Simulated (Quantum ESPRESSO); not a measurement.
## CuO under changes of volume

One of the cells (12.605 Å³/atom); the others are scaled copies at fixed shape and fractional positions:

```xyz
4
Lattice="3.2880 0.0000 0.0000 -1.6440 2.8475 0.0000 0.0000 0.0000 5.3850" Properties=species:S:1:pos:R:3 pbc="T T T"
Cu    1.6440    0.9492    0.0000
Cu    0.0000    1.8983    2.6925
O     1.6440    0.9492    3.3667
O     0.0000    1.8983    0.6742
```

Measurements of this composition are mostly on another form, of space group No. 15.

```yaml
Program: Quantum ESPRESSO 7.5
Functional: LDA
Potentials_or_basis: GBRV 1.5 LDA
Cutoff: 762 eV
Density_cutoff: 6095 eV
k_mesh: 9 × 9 × 5
Occupations: fermi-dirac, width 0.05 eV
Spin: no spin polarisation
```

```csv
volume (Å³/atom),energy over the lowest point (meV/atom),pressure (GPa),largest force (eV/Å)
11.848,0.00,-14.3,0.093
12.100,23.75,-16.5,0.084
12.352,50.62,-18.3,0.075
12.605,80.20,-19.9,0.067
12.857,112.17,-21.3,0.059
13.109,?,?,?
13.361,181.97,-23.5,0.045
```

Task: What does the run at 13.109 Å³/atom give?

Result: Energy over the lowest point 146.18 meV/atom; pressure -22.5 GPa; largest force 0.052 eV/Å.

Worked out: A Birch-Murnaghan fit of order 3 (a polynomial in V^(-2/3)) to the other rows has no minimum within the range. It gives 146.15 meV/atom at 13.109 Å³/atom, against the run's 146.18, and -dE/dV = -22.2 GPa, against -22.5.

Energies are extrapolated to zero smearing.

Caveats: the run has no spin polarisation.

Run times: 7 timed runs behind this (LDA single point; inputs of 4 atoms) took 69 s to 2 min of wall time each (median 88 s), on one thread of Intel Xeon at 2.7 GHz. Launch command: `OMP_NUM_THREADS=1 pw.x -in pw.in > pw.out`. The hosts were shared, so the times are rough.
